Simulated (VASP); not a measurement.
# KTaO₃: band structure

KTaO₃, Pm-3m (no. 221), 5 atoms in the cell. PBE, spin-orbit coupling; PAW potentials Ta_pv, K_sv, O (PBE set).

What the run is for: bands; k points a path segment: 32; Route: fixed density (ICHARG 11).

## Input

INCAR.step1:
```
ALGO = Normal
EDIFF = 1E-7
EFERMI = MIDGAP
ENCUT = 640
GGA = PE
GGA_COMPAT = False
ISMEAR = 0
KPAR = 2
LASPH = True
LCHARG = True
LMAXMIX = 4
LORBIT = 11
LREAL = False
LSORBIT = True
LWAVE = False
MAGMOM = 0 0 0 0 0 0 0 0 0 0 0 0 0 0 0
NBANDS = 88
NELM = 200
PREC = Accurate
SIGMA = 0.03
```

INCAR.step2, as INCAR.step1 but for:
```
- LCHARG = True
+ ICHARG = 11
+ LCHARG = False
```

KPOINTS.step1:
```
Automatic mesh
0
Gamma
  7 7 7
  0 0 0
```

KPOINTS.step2:
```
path GXMGRX,MR
32
line-mode
reciprocal
 0.0000000000  0.0000000000  0.0000000000  G
 0.0000000000  0.5000000000  0.0000000000  X

 0.0000000000  0.5000000000  0.0000000000  X
 0.5000000000  0.5000000000  0.0000000000  M

 0.5000000000  0.5000000000  0.0000000000  M
 0.0000000000  0.0000000000  0.0000000000  G

 0.0000000000  0.0000000000  0.0000000000  G
 0.5000000000  0.5000000000  0.5000000000  R

 0.5000000000  0.5000000000  0.5000000000  R
 0.0000000000  0.5000000000  0.0000000000  X

 0.5000000000  0.5000000000  0.0000000000  M
 0.5000000000  0.5000000000  0.5000000000  R
```

POSCAR:
```
KTaO3
1.0
    3.9883000000      0.0000000000      0.0000000000
    0.0000000000      3.9883000000      0.0000000000
    0.0000000000      0.0000000000      3.9883000000
Ta K O
1 1 3
Direct
    0.0000000000      0.0000000000      0.0000000000
    0.5000000000      0.5000000000      0.5000000000
    0.0000000000      0.0000000000      0.5000000000
    0.0000000000      0.5000000000      0.0000000000
    0.5000000000      0.0000000000      0.0000000000
```

Commands (each step's output is kept before the next begins):
```
cat potpaw_PBE.64/Ta_pv/POTCAR potpaw_PBE.64/K_sv/POTCAR potpaw_PBE.64/O/POTCAR > POTCAR
cp INCAR.step1 INCAR
cp KPOINTS.step1 KPOINTS
mpirun -np 2 vasp_ncl > vasp.out
cp INCAR.step2 INCAR
cp KPOINTS.step2 KPOINTS
mpirun -np 2 vasp_ncl > vasp.out
```

## Result

- Smallest gap over path and mesh (eV): 2.009
- Fermi level (eV): 2.775

Limits: PBE gaps are mostly well below measured ones.

VASP 6.6.1 took 760 s on 2 cores (Intel Xeon 6975P-C (Granite Rapids)), a shared host.
